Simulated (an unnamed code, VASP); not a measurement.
**Ni in VASP and in the unnamed code**

```xyz
2
Lattice="0.0000 2.5485 2.5485 2.5485 0.0000 2.5485 2.5485 2.5485 0.0000" Properties=species:S:1:pos:R:3 pbc="T T T"
Ni    0.6371    0.6371    0.6371
Ni    4.4599    4.4599    4.4599
```

Alike in both runs: task single point; functional PBE; k mesh 12 × 12 × 12; occupations fermi-dirac, width 0.1 eV; no spin polarisation.

|  | VASP | unnamed code |
| --- | --- | --- |
| version | VASP 6.6.1 | unnamed code |
| potentials or method | VASP PAW PBE potentials, release 64 (Ni) | plane waves (420 eV) with PAW, scalar-relativistic |
| plane-wave cutoff (eV) | 520 | 420 |
| valence electrons in the cell | 20 | 36 |

|  | VASP | unnamed code | unnamed code less VASP |
| --- | --- | --- | --- |
| pressure (GPa) | 0.0 | 0.0 | -0.01 |

The two sets of potentials don't hold the same shells in valence.

Caveats: the run has no spin polarisation. Spin polarisation is off, so any magnetic state and its effect on volume and gap are missing.

Run times:

|  | VASP | unnamed code |
| --- | --- | --- |
| wall time | not given | 4.9 s |
| run on | 1 core | 1 thread |
| processor | Intel Xeon Platinum 8259CL (Skylake/Cascade Lake) | Intel Xeon Platinum 8259CL (Skylake/Cascade Lake) |
| launch command | `mpirun -np 1 vasp_std > vasp.out` | `dft run input.yaml --threads 1 --pin off --max-ram 3584MiB --backend cpu --events-out ev --progress --plain --runs-dir out` |

Each run was timed once on a host shared with other jobs, which can slow it. A time includes anything else that the run computed. The unnamed code was a development build.
